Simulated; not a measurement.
**A decomposition energy, worked out: Be2Zn3Se5**

The calculation used an electronic-structure code, DFT PBE, scalar-relativistic, plane waves, PAW. All cells share a 420 eV cutoff and Γ-centred k meshes spaced at most about 0.3 Å⁻¹ (2π included). No spin polarisation.

Energies over the elements count from the elements' standard structures at the same level, with no fitted energy shifts.

Temperature and zero-point effects are left out. The reference form of Se is held partly by dispersion forces, which this level lacks.

A trial structure of Be2Zn3Se5 (reached from: Be and Zn ordered on zinc blende sites; relaxed: space group I-4m2 (No. 119), a = 3.878 Å, c = 27.850 Å) has a formation energy of -0.717 eV/atom. At its composition the lowest mixture among the elements and 3 reference phases computed alike (others may be missing) consists of these:

```
       phase             source  ΔE_f (eV/atom)
BeSe (F-43m)                COD          -0.797
ZnSe (F-43m)  Materials Project          -0.713
```

Question: Write the balanced decomposition and find its energy per atom, per formula unit and per mole of formula units.

Answer: Balancing Be, Zn and Se gives Be2Zn3Se5 → 2 BeSe + 3 ZnSe. The left side holds 10 atoms, and the products take 4/10 (BeSe) and 6/10 (ZnSe) of them. The mixture therefore lies at 4/10 × (-0.797) + 6/10 × (-0.713) = -0.747 eV/atom. The reaction energy is -0.747 − (-0.717) = -0.030 eV/atom. Times 10 atoms that is -0.300 eV per Be2Zn3Se5, and times 96.485 it is -29 kJ per mole of Be2Zn3Se5. Decomposition is downhill, so the trial structure is unstable against this mixture.
